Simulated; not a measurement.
# CaFe2P2 (ThCr2Si2-type structure)

The computed numbers are results of r²SCAN, scalar-relativistic (collinear spin) in a plane-wave PAW code at 500 eV, Γ-centred 10×10×10 mesh, 0.05 eV Gaussian smearing; PAW files: the program's generated set soft_2.

```xyz
5
Lattice="-1.8988 1.8988 4.9712 1.8988 -1.8988 4.9712 1.8988 1.8988 -4.9712" Properties=species:S:1:pos:R:3 pbc="T T T"
Ca    0.0000    0.0000    0.0000
Fe    0.0000    1.8988    2.4856
Fe    1.8988    0.0000    2.4856
P     0.0000    0.0000    3.5496
P     0.0000    0.0000    6.3929
```

The start was a prototype's sites filled with these elements; the Crystallography Open Database holds the compound in this structure.

Magnetic state: non-magnetic, site spin moments none.

Cell and atoms are those of this level's equilibrium.

The cell has space group I4/mmm (read at 0.01 Å). In it the stress is 0.00, 0.00, -0.01, 0.00, 0.00, 0.00 GPa and the largest force component 0.000 eV/Å. Each change below starts from this cell, without further relaxation. Stress is in GPa, positive in compression, in the order xx, yy, zz, yz, xz, xy; energies are counted from the cell above and are free energies with the smearing's entropy, which match forces and stress in a metal.

Q: What happens when atom 4 (P) is moved by 0.08 Å along y?

A: The energy changes by 44.2 meV per cell, and the force on it along the shift is -1.112 eV/Å (−F/u = 13.90 eV/Å²). Stress: -0.01, 0.56, 0.32, -1.96, 0.00, 0.00.
| atom | Fx (eV/Å) | Fy | Fz |
| --- | --- | --- | --- |
| Ca1 | 0.000 | 0.119 | 0.009 |
| Fe2 | 0.000 | 0.797 | -0.108 |
| Fe3 | 0.000 | 0.106 | 0.022 |
| P4 | 0.000 | -1.112 | 0.076 |
| P5 | 0.000 | 0.091 | 0.000 |
In a harmonic crystal the energy would rise by −½F·u = ½ × 13.90 × 0.08² eV = 44.5 meV, which matches.

Q: What stress follows from an engineering strain of -2 % in xz, atoms carried along?

A: 0.12, 0.02, 0.07, 0.00, 2.44, 0.00 GPa; the energy changes by 10.9 meV per cell.
```tsv
atom	Fx (eV/Å)	Fy	Fz
Ca1	0.000	0.000	0.000
Fe2	0.179	0.000	0.007
Fe3	-0.179	0.000	-0.007
P4	0.216	0.000	0.004
P5	-0.216	0.000	-0.004
```
The change of the stress over the strain gives a clamped-atom stiffness of about 122 GPa for this component.
In a harmonic crystal the energy would rise by V(½Cε² − σ₀ε), with σ₀ the stress of the unstrained cell, = 10.9 meV, which matches.

Cost: 3 timed runs behind this (r2SCAN single point; inputs of 5 atoms) needed 48 s to 1.9 min of wall time each, on 4 threads of AMD EPYC 9R45 (Zen 5). Launch command: `dft run input.yaml --threads 4 --pin off --max-ram 7168MiB --backend cpu --events-out ev --progress --plain --runs-dir out`. The hosts were shared, and the program was a development build.
